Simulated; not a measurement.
# Forms of SbTe₂O₃: one energy to predict

These are results of DFT PBE, scalar-relativistic, plane waves, PAW, not measurements. All cells share a 420 eV cutoff and Γ-centred k meshes spaced at most about 0.3 Å⁻¹ (about 0.25 or finer for metals, 2π included). No spin polarisation.

These are static total energies at zero pressure. Rows are sorted by volume; energies count from the lowest form computed. Coordination counts O atoms around Sb and Te (those within 1.25 times the shortest such distance or 1.15 times the sum of covalent radii, 1.27 where that leaves under three; a plus sign parts nearer from farther groups; the shortest distance is added where it exceeds 1.18 times the sum of covalent radii). The table shows 5 of 6 forms computed.

```
row    form    source  atoms                      coordination  V (Å³/atom)  gap on mesh (eV)  ΔE (meV/atom)
  1  P6/mmm  invented      6            Sb 12 from 3.3 Å, Te 6         16.1                 0            322
  2  P6/mmm  invented      6  Sb 6 from 2.8 Å, Te 6 from 2.4 Å         16.2                 0            371
  3  I4/mmm  invented      6                        Sb 4, Te 2         17.4                 0              ?
  4    R-3m  invented      6             Sb 6 from 2.6 Å, Te 3         18.3                 0            161
  5    P4mm  invented      6                      Sb 4, Te 1+2         18.9                 0              0
```

The cell of row 3:

Space group I4/mmm (No. 139). a = 4.770 Å, b = 4.770 Å, c = 9.161 Å, α = 90.00°, β = 90.00°, γ = 90.00°
| atom | site | symmetry | x | y | z |
| --- | --- | --- | --- | --- | --- |
| Sb | 2b | 4/mmm | 0.5000 | 0.5000 | 0.0000 |
| Te | 4d | -4m2 | 0.0000 | 0.5000 | 0.2500 |
| O | 4c | mmm. | 0.0000 | 0.5000 | 0.0000 |
| O | 2a | 4/mmm | 0.0000 | 0.0000 | 0.0000 |

Problem. How far above the lowest form does the open row lie?

Solution. 0.66 eV/atom, which puts it above row 2, the highest in the table. Counting O atoms around Sb and Te, row 3 has Sb 4, Te 2 and the lowest form (row 5) has Sb 4, Te 1+2.

An observed structure of this formula, if there is one, may be missing.

Weakly bound directions are ill-defined at this level, which has no dispersion term (P4mm), and this can change margins and order among such cells. These runs have no spin–orbit coupling, which can matter for Sb and Te. In P4mm, R-3m, P6/mmm at 16.1 Å³/atom, P6/mmm at 16.2 Å³/atom, I4/mmm an odd number of electrons in the primitive cell allows no gap without spin; a larger cell or a magnetic state could open one. Cells relaxed within their symmetry can be saddle points. Some types were kept out of the candidates beforehand, so the set may lack a known form.
